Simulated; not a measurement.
Polymorphs of MgBe3S

All numbers below come from an electronic-structure code, DFT PBE, scalar-relativistic, plane waves, PAW. All cells share a 420 eV cutoff and Γ-centred k meshes spaced at most about 0.3 Å⁻¹ (about 0.25 or finer for metals, 2π included). No spin polarisation.

Energies over the elements count from the elements' standard structures at the same level, with no fitted energy shifts.

These are static total energies at zero pressure. Only the structures computed here compete, so a lower one can exist. For metals, differences of a few meV/atom aren't resolved. The reference form of S is held partly by dispersion forces, which this level lacks.

Invented guesses were relaxed alike, and ends that match in structure were merged. ΔE counts from the first row. Coordination counts Be or Mg atoms around S (for each partner element, those within 1.25 times its shortest distance or 1.15 times the sum of covalent radii, where it is the nearest in units of that sum or under 1.3; the shortest distance is added where it is long for a bond). The ends were matched against large subsets of the Crystallography Open Database and the Materials Project, so a missing match doesn't prove that a structure is unreported.

| # | reached from | type and space group | atoms | Å³/atom | coordination | ΔE (meV/atom) | gap on mesh (eV) | in databases |
| --- | --- | --- | --- | --- | --- | --- | --- | --- |
| 1 | random cell | P31m (No. 157) | 5 | 16.2 | S 4 | 0 | 0.00 | no match |
| 2 | a relaxed cell, shaken at random and relaxed again | Pmc2_1 (No. 26) | 10 | 12.9 | S 8 | 34 | 0.00 | no match |
| 3 | random cell | P4mm (No. 99) | 5 | 20.5 | S 2 | 524 | 0.00 | no match |
| 4 | CaTiO3 type (Cmmm) | Cmmm (No. 65) | 5 | 14.6 | S 6 | 613 | 0.00 | no match |
| 5 | random cell | antiperovskite, Pm-3m (No. 221) | 5 | 14.6 | S 6 | 619 | 0.00 | no match |
| 6 | Ca3SnO type (Pm-3m) | antiperovskite, Pm-3m (No. 221) | 5 | 18.8 | S 12 from 3.2 Å | 1605 | 0.00 | no match |

The lowest: Space group P31m (No. 157), trigonal, a = 3.877 Å, c = 6.212 Å. Mg is surrounded by 1 S at 2.39 Å and 3 Be at 2.54 Å; Be is surrounded by 1 S at 2.10 Å, 6 Be at 2.22–2.28 Å and 1 Mg at 2.54 Å; around S lie 3 Be at 2.10 Å and 1 Mg at 2.39 Å. Its energy over the elements is +0.04 eV/atom. It can't be a ground state, since the elements alone are lower. An observed structure of this formula, if there is one, may be missing.

```
Mg Be S
1.0
     3.87687    0.00000    0.00000
    -1.93844    3.35747    0.00000
     0.00000    0.00000    6.21163
Mg Be S
1 3 1
Direct
  0.00000 0.00000 0.33967
  0.33903 0.00000 0.98892
  0.00000 0.33903 0.98892
  0.66097 0.66097 0.98892
  0.00000 0.00000 0.72442
```

The second: Space group Pmc2_1 (No. 26), orthorhombic, a = 3.168 Å, b = 4.804 Å, c = 8.466 Å. Mg has 11 Be at 2.67–3.09 Å, 2 S at 2.93 Å and 2 S at 3.11 Å; Be on its first site has 1 S at 2.06 Å, 4 Be at 2.26–2.42 Å, 1 S at 2.75 Å and 4 Mg at 2.78–2.88 Å; around Be on its second site lie 1 S at 2.10 Å, 2 Be at 2.25 Å, 2 Be at 2.39–2.42 Å and 2 Mg at 2.67 Å; S has 4 Be at 2.06–2.17 Å, 2 Be at 2.75–2.86 Å, 2 Mg at 2.93 Å and 2 Mg at 3.11 Å; 1 more site not described. Counting Be or Mg atoms around S, the first has S 4 and the second has S 8. Shaken at random and relaxed again, row 4 falls into row 2, 0.58 eV/atom lower, so it is a saddle point or a shallow minimum. Cells without such a test can be saddle points. Some types were kept out of the candidates beforehand, so the set may lack a known form.
